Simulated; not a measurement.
All numbers below come from DFT PBE, scalar-relativistic, plane waves, PAW. Settings: cutoff 420 eV, Γ-centred meshes spaced at most about 0.3 Å⁻¹ (2π included), Gaussian smearing. No spin polarisation in the final relaxations.

These are static total energies at zero pressure. All come from trial cells, and lower structures may exist.

**Question.** Which of these relaxed structures of ZrTiO4 is the lowest in energy?
A.

```xyz
12
Lattice="5.4707 -1.9738 0.0000 5.4707 1.9738 0.0000 -2.9094 0.0000 7.3536" Properties=species:S:1:pos:R:3 pbc="T T T"
Zr    1.6322   -0.0110    2.7949
Zr    0.1775    0.0110    6.4717
Ti    2.6072    1.8619    7.2403
Ti    4.0619   -1.8619    3.5635
O     1.8312   -0.0170    0.7460
O     0.3765    0.0170    4.4228
O     3.6756   -0.0290    3.5364
O     2.2209    0.0290    7.2132
O    -0.4032    0.0082    2.0090
O    -1.8578   -0.0082    5.6858
O     7.6354   -0.0116    2.9762
O     6.1808    0.0116    6.6530
```

B.

```xyz
6
Lattice="3.5130 0.0000 0.0000 0.0000 3.5130 0.0000 0.0000 0.0000 5.2843" Properties=species:S:1:pos:R:3 pbc="T T T"
Zr    1.7565    1.7565    2.6421
Ti    0.0000    0.0000    0.0000
O     0.0000    1.7565    1.6509
O     0.0000    1.7565    4.4171
O     1.7565    0.0000    3.6334
O     1.7565    0.0000    0.8671
```

**Answer.** A. It has Zr and Ti ordered on anatase sites, space group Cc (No. 9); the next, B, with Zr and Ti ordered on fluorite sites, space group P-4m2 (No. 115), lies 115 meV/atom higher. Counting O atoms around Ti and Zr (those within 1.25 times the shortest such distance or 1.15 times the sum of covalent radii; a plus sign parts nearer from farther groups), the lowest has Zr 6, Ti 6 and the next has Zr 4+4, Ti 4+4.

Cells relaxed within their symmetry can be saddle points. Some types were kept out of the candidates beforehand, so the set may lack a known form.

Of two of the runs behind this (PBE cell relaxation; inputs of 6 to 12 atoms), the shorter needed 27 s of wall time and the longer 79 s, on one thread of Intel Xeon Platinum 8488C (Sapphire Rapids). Launch command: `dft run input.yaml --threads 1 --pin off --max-ram 2560MiB --backend cpu --events-out ev --progress --plain --runs-dir out`. The hosts were shared, so the times are rough. The program was a development build.
